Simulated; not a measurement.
What a trial cell of SnO₃ relaxes into

Theory: DFT PBE, scalar-relativistic, plane waves, PAW. Cutoff 420 eV, Γ-centred k mesh, Gaussian smearing, no spin polarisation in the final step.

SnO₃ was placed on the BiF3 (D0_3) structure type (Fm-3m, No. 225), with Sn in place of Bi, O in place of F, at a guessed volume.

```yaml
crystal:
  lattice:
    - [0.00000, 3.02292, 3.02292]
    - [3.02292, 0.00000, 3.02292]
    - [3.02292, 3.02292, 0.00000]
  atoms:
    - { symbol: Sn, position: [0.00000, 0.00000, 0.00000] }
    - { symbol: O, position: [0.50000, 0.50000, 0.50000] }
    - { symbol: O, position: [0.25000, 0.25000, 0.25000] }
    - { symbol: O, position: [0.75000, 0.75000, 0.75000] }
```

Cell and atoms relax at zero pressure; the relaxation can't lower the symmetry of the start. After a coarse first stage the cell is made exact in the group found at 0.06 Å.

Formation energies are uncorrected and refer to the elements' standard structures at the same level (O₂ as a molecule).

What does it relax into?

It keeps Fm-3m (No. 225). The result has the BiF3 (D0_3) structure. Conventional cell: a = 5.395 Å. Around Sn lie 8 O at 2.34 Å and 6 O at 2.70 Å; around O on Wyckoff site b (1 atom of the primitive cell) lie 8 O at 2.34 Å and 6 Sn at 2.70 Å; O on Wyckoff site c (2 atoms of the primitive cell) is coordinated by 4 O at 2.34 Å, 4 Sn at 2.34 Å and 6 O at 2.70 Å.

```cif
data_structure
_symmetry_space_group_name_H-M 'Fm-3m'
_symmetry_Int_Tables_number 225
_cell_length_a 5.3951
_cell_length_b 5.3951
_cell_length_c 5.3951
_cell_angle_alpha 90.000
_cell_angle_beta 90.000
_cell_angle_gamma 90.000
_cell_volume 157.03
loop_
_atom_site_label
_atom_site_type_symbol
_atom_site_symmetry_multiplicity
_atom_site_Wyckoff_symbol
_atom_site_fract_x
_atom_site_fract_y
_atom_site_fract_z
_atom_site_occupancy
Sn1 Sn 4 a 0.00000 0.00000 0.00000 1
O1 O 4 b 0.50000 0.00000 0.00000 1
O2 O 8 c 0.25000 0.75000 0.75000 1
```

What are its volume, energy, density and gap?

The volume per atom is 9.81 Å³. The density is 7.05 g/cm³ and the energy over the elements is 0.11 eV/atom. The gap on the 14×14×14 mesh is 0 eV (a metal).

The final run used a 14×14×14 mesh on its 4-atom cell and 0.10 eV smearing. For metals, differences of a few meV/atom aren't resolved. A structure relaxed within its symmetry needn't be a true minimum. The steps took about 21 core-seconds in all.

Cost: 3 runs of about 0.35 core-minutes in all, on Arm Neoverse V2 (shared hosts).